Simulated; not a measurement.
**CuLaS2: the cell at several levels of theory**

Aim: relax CuLaS2 as one 8-atom ordering (I4_1/amd) on the rocksalt lattice with PBE and r2SCAN and see how far the functionals disagree on the cell. This is a trial cell built on a prototype, not taken from a measured structure, and it needn't be the compound's ground state.

Code: an electronic-structure code. PAW datasets, plane waves, zero pressure. No spin polarisation and no zero-point or thermal motion; the cell was built from a prototype and may be hypothetical.

## 1. The cell

It is tetragonal, I4_1/amd (No. 141); conventional cell a = 5.666 Å, c = 11.333 Å, 22.74 Å³ an atom. Around Cu lie 6 S at 2.83 Å; around S lie 3 Cu at 2.83 Å and 3 La at 2.83 Å; around La lie 6 S at 2.83 Å.

Structure file:

```cif
data_structure
_symmetry_space_group_name_H-M 'I4_1/amd:1'
_symmetry_Int_Tables_number 141
_cell_length_a 5.6663
_cell_length_b 5.6663
_cell_length_c 11.3326
_cell_angle_alpha 90.000
_cell_angle_beta 90.000
_cell_angle_gamma 90.000
_cell_volume 363.85
loop_
_atom_site_label
_atom_site_type_symbol
_atom_site_symmetry_multiplicity
_atom_site_Wyckoff_symbol
_atom_site_fract_x
_atom_site_fract_y
_atom_site_fract_z
_atom_site_occupancy
Cu1 Cu 4 a 0.00000 0.50000 0.25000 1
S1 S 8 e 0.00000 0.50000 0.00000 1
La1 La 4 b 0.50000 0.00000 0.25000 1
```

## 2. PBE: cell and atoms

input.yaml reads:

```yaml
crystal:
  lattice:
    - [-2.833146, 2.833146, 5.666292]
    - [2.833146, -2.833146, 5.666292]
    - [2.833146, 2.833146, -5.666292]
  atoms:
    - { symbol: Cu, position: [0.75, 0.25, 0.5] }
    - { symbol: S, position: [0.5, 0.0, 0.5] }
    - { symbol: Cu, position: [0.0, 0.0, 0.0] }
    - { symbol: S, position: [0.75, 0.75, 0.0] }
    - { symbol: La, position: [0.25, 0.75, 0.5] }
    - { symbol: S, position: [0.0, 0.5, 0.5] }
    - { symbol: La, position: [0.5, 0.5, 0.0] }
    - { symbol: S, position: [0.25, 0.25, 0.0] }
kpoints:
  mp_grid: { grid: [6, 6, 6] }
hamiltonian:
  xc: pbe
scf:
  occupations: { method: fermi_dirac, width: 0.02 }
relax:
  f_tol: 0.005
  cell: {}
output:
  write_density: true
  write_potential: true
  elf: true
  volumetric_format: npy
```

On the command line:

```
$ dft run input.yaml --threads 2 --pin off --max-ram 20275MiB --backend cpu --events-out ev --progress --plain --runs-dir out
```

After this run come: Relaxation with r2SCAN.

**Question.** What will these runs give? Wanted: for each run, a; c; volume; space group; SCF geometries.

As calculated:

```
 level  a (Å)   c (Å)  volume (Å³/atom)  space group  SCF geometries
   PBE  5.858  10.263            22.013     I4_1/amd               9
r2SCAN  5.838  10.270            21.881     I4_1/amd               5
```

**Reading.** The first relaxation changed the volume by -3.2 % from the start. The volume runs from r2SCAN (least) to PBE (most), a spread of 0.6 %, or 0.2 % in length if all axes shared it alike.

Wall time of the runs with 8 atoms in the input: r2SCAN relaxation, 54 s; PBE relaxation, 66 s. They ran on 2 threads of AMD EPYC 7R13 (Zen 3). The times give a sense of scale, and aren't a controlled comparison. The hosts were shared with other jobs. The program was a development build.
